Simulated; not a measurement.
**SiS2: a single-point run**

Aim: a sound single-point run of SiS2. The structure is shown as the input types it. The cell is built on a prototype (CdCl2 type) and needn't be the phase found in nature.

Program: an electronic-structure code. Level of theory: density functional or hybrid calculation with the settings of its input, plane waves (as first typed). These are calculated values, not measurements.

5 further runs of the same task are left out: 2 for a known fault of the program, 3 that didn't finish.

## Step 1: Starting point

Symmetry: R-3m, No. 166, trigonal system. Conventional cell: a = 3.282 Å, b = 3.282 Å, c = 17.796 Å, α = 90.00°, β = 90.00°, γ = 120.00°. Around Si (site symmetry -3m) lie 6 S at 2.30 Å. S (site symmetry 3m) is surrounded by 3 Si at 2.30 Å.

Structure file:

```xyz
3
Lattice="1.6411 0.9475 5.9319 -1.6411 0.9475 5.9319 0.0000 -1.8949 5.9319" Properties=species:S:1:pos:R:3 pbc="T T T"
Si    0.0000    0.0000    0.0000
S     0.0000    0.0000    4.6203
S     0.0000    0.0000   13.1754
```

## Step 2: The calculation

File input.yaml:

```yaml
crystal:
  lattice:
    - [1.6410605768, 0.9474667658, 5.9318987607]
    - [-1.6410605768, 0.9474667658, 5.9318987607]
    - [0.0, -1.8949335315, 5.9318987607]
  atoms:
    - { symbol: Si, position: [0.0, 0.0, 0.0] }
    - { symbol: S, position: [0.2596321464, 0.2596321464, 0.2596321464] }
    - { symbol: S, position: [0.7403678536, 0.7403678536, 0.7403678536] }
kpoints:
  mp_grid: { grid: [4, 4, 4] }
hamiltonian:
  xc: hse06
scf:
  occupations: { method: fixed }
  n_extra_bands: 4
  max_iter: 91
output:
  forces: true
  stress: true
  eigenvalues: true
basis:
  ecutwfc: 40
```

Started as:

```
> dft run input.yaml --threads 4 --pin off --max-ram 3686MiB --backend cpu --events-out ev --progress --plain --runs-dir out
```

**Question.** How will this run end, and is anything wrong with its input?

The program finished normally, with warnings (cutoff below recommended, metallic iterate, stress exchange threshold loose). Its log warns: «basis.ecutwfc = 40 eV is below the records' recommended 420 eV ...»

In the input, basis.ecutwfc is 40. The cutoff lies far under what these potentials need. The potentials' recommended cutoff is 420 eV.

To check: delete basis.ecutwfc (the default then holds).

Of two timed runs behind this (inputs of 3 atoms), the shorter took 3.6 s of wall time and the longer 29 s, on 4 threads (processor not recorded). For example: HSE06 single point, 29 s. The program was a development build.
